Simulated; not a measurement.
# Cs2PdCl6: settings compared

Run with:

```bash
dft run input.yaml --threads 1 --pin off --max-ram 2560MiB --backend cpu --events-out ev --progress --plain --runs-dir out
```

The input file (plane waves):

```yaml
crystal:
  lattice:
    - [0.0, 5.148184, 5.148184]
    - [5.148184, 0.0, 5.148184]
    - [5.148184, 5.148184, 0.0]
  atoms:
    - { symbol: Cs, position: [0.25, 0.25, 0.25] }
    - { symbol: Cs, position: [0.75, 0.75, 0.75] }
    - { symbol: Pd, position: [0.0, 0.0, 0.0] }
    - { symbol: Cl, position: [0.76, 0.24, 0.24] }
    - { symbol: Cl, position: [0.24, 0.76, 0.24] }
    - { symbol: Cl, position: [0.24, 0.76, 0.76] }
    - { symbol: Cl, position: [0.76, 0.24, 0.76] }
    - { symbol: Cl, position: [0.24, 0.24, 0.76] }
    - { symbol: Cl, position: [0.76, 0.76, 0.24] }
  symmetry: { tolerance: 0.0003 }
kpoints:
  mp_grid: { grid: [3, 3, 3], shift: [0, 0, 0] }
magnetization:
  spin_polarized: false
scf:
  occupations: { method: methfessel_paxton, width: 0.1323 }
hamiltonian:
  pseudopotentials: { kind: paw }
  xc: r2scan
basis:
  ecutwfc: 500
output:
  forces: true
  stress: true
  eigenvalues: true
```

Origin of the cell: a known structure type with other elements, at an estimated volume, so it need not be a known compound.

Output of this run (shortened):

```
SCF iter   1: F=—  HF=-24871.228373 eV  Δρ=6.27e-3  dr2=9.62e-2  dr2_τ=1.19e-1  defer=3
SCF iter   2: F=—  HF=-24871.310352 eV  S|Δr|=    0.00e0  Δρ=4.08e-3  dr2=4.83e-2  dr2_τ=6.32e-3  defer=12
SCF iter   3: F=—  HF=-24871.305196 eV  S|Δr|=    0.00e0  Δρ=2.28e-3  dr2=1.21e-2  dr2_τ=9.47e-4  defer=4
SCF iter   4: F=—  HF=-24871.304172 eV  S|Δr|=    0.00e0  Δρ=1.01e-3  dr2=2.60e-3  dr2_τ=5.03e-5  defer=4
SCF iter   5: F=—  HF=-24871.304000 eV  S|Δr|=    0.00e0  Δρ=2.45e-4  dr2=1.46e-4  dr2_τ=8.28e-6  defer=4
SCF iter   6: F=—  HF=-24871.304001 eV  S|Δr|=    0.00e0  Δρ=3.55e-5  dr2=5.02e-6  dr2_τ=1.99e-7  defer=4
SCF iter   7: F=—  HF=-24871.303931 eV  S|Δr|=    0.00e0  Δρ=6.32e-6  dr2=2.77e-7  dr2_τ=1.43e-8  defer=4
SCF iter   8: F=-24871.303931 eV  HF=-24871.303931 eV  S|Δr|=    0.00e0  Δρ=2.40e-6  dr2=3.04e-8  dr2_τ=1.87e-9
SCF 1 converged in 8 iterations: F = -24871.303931 eV  dr2 = 3.04e-8
SCF converged after 8 iterations
Stability not checked: this state was not tested for a lower state beside it, because cold or Methfessel-Paxton smearing, or corrected tetrahedra, fill the levels in a way that the test cannot read (fill_not_monotonic; […]
Free energy (F): -24871.303931 eV
Harris-Foulkes:  -24871.303931 eV  (|F-HF|=1.13e-8)
Internal energy: -24871.303931 eV  (E = F + TS)
E sigma→0 (E₀):  -24871.303931 eV
Fermi energy:    2.539233 eV
--- Per-component energies (eV) ---
  E_band       = -699.960012
  E_kinetic    = 1748.737145
  E_local      = -6180.748330  (includes V_loc(G=0)·N_el)
  E_nonlocal   = 444.561158
  E_hartree    = 2438.350651
  E_xc         = -1105.213967
  E_vxc        = -1308.650979  (∫ρ·V_xc dr)
  E_paw        = -17953.896477  (= ΣΔE_a)
  E_vpaw       = -353.059633  (= ΣTr[D̂ρ^β])
  E_aug_tail   = 0.000322  (compensation charges beyond the density's cutoff)
  E_vtau       = 72.507289  (kinetic-family band-sum trace: ∫τ·v_τ [+ j·A + Jᵃ·Aᵃ] dr)
  E_ewald      = -4261.923664
  E_core_change = -1.170769  (= ΣΔE_core)
  E_smearing   = 0.000000  (= −TS)
  Σ components = -24871.303931   (vs F -24871.303931, Δ=0.00e0)
--- Forces (eV/Å), atoms counted from 1 ---
[… 4 lines left out …]
  atom   5  Cl    -0.000000    -1.179327    -0.000000
  atom   6  Cl     1.179327     0.000000    -0.000000
  atom   7  Cl    -0.000000     1.179327     0.000000
  atom   8  Cl    -0.000000     0.000000    -1.179327
  atom   9  Cl    -0.000000     0.000000     1.179327
  max |Σ_I F_I| component: 6.66e-16 eV/Å
--- Stress (GPa, compression-positive) ---
       -3.070164      -0.000000       0.000000
       -0.000000      -3.070164      -0.000000
       -0.000000       0.000000      -3.070164
  P = ⅓ Tr σ = -3.0702 GPa (-30.702 kbar)
```

The same input was run again with these changes:

1. `scf.initial_density.chi_scale` default → 0.3; `basis.ecutwfc` 500 → "800 eV"
2. `hamiltonian.hubbard` default → { sites: [{ species: Pd, l: d, u_eff: 3.0 }], double_counting: amf }; `scf.occupations.width` 0.1323 → default; `scf.occupations.method` methfessel_paxton → tetrahedron_uncorrected
3. `crystal.symmetry` { tolerance: 0.0003 } → { detect: false }; `scf.occupations.width` 0.1323 → 0.005
4. `hamiltonian.hubbard` default → { sites: [{ species: Pd, l: d, u_eff: -5.0 }] }; `scf.max_iter` default → 50

```json
{"run": "base", "end": "converged", "SCF iterations": "8", "P (GPa)": "-3.07", "max force component (eV/Å)": "1.179", "gap on mesh (eV)": "1.16", "moment (μB)": "–", "ΔE(σ→0) (meV/atom)": "0"}
{"run": "1", "end": "converged", "SCF iterations": "11", "P (GPa)": "-3.07", "max force component (eV/Å)": "1.179", "gap on mesh (eV)": "1.16", "moment (μB)": "–", "ΔE(σ→0) (meV/atom)": "-1.33"}
{"run": "2", "end": "converged", "SCF iterations": "10", "P (GPa)": "-3.12", "max force component (eV/Å)": "1.208", "gap on mesh (eV)": "1.22", "moment (μB)": "–", "ΔE(σ→0) (meV/atom)": "–"}
{"run": "3", "end": "converged", "SCF iterations": "8", "P (GPa)": "-3.07", "max force component (eV/Å)": "1.179", "gap on mesh (eV)": "1.16", "moment (μB)": "–", "ΔE(σ→0) (meV/atom)": "0.00"}
{"run": "4", "end": "converged", "SCF iterations": "10", "P (GPa)": "-3.10", "max force component (eV/Å)": "1.219", "gap on mesh (eV)": "0.66", "moment (μB)": "–", "ΔE(σ→0) (meV/atom)": "–"}
```

Energies are compared only where functional, datasets, charge and starting cell are the same.

Not properties of the system: run 4 (a negative U).

The base run took 15 s on 1 thread of Arm Neoverse V1 (shared host), peak memory 1.2 GiB, from the program's own first density.
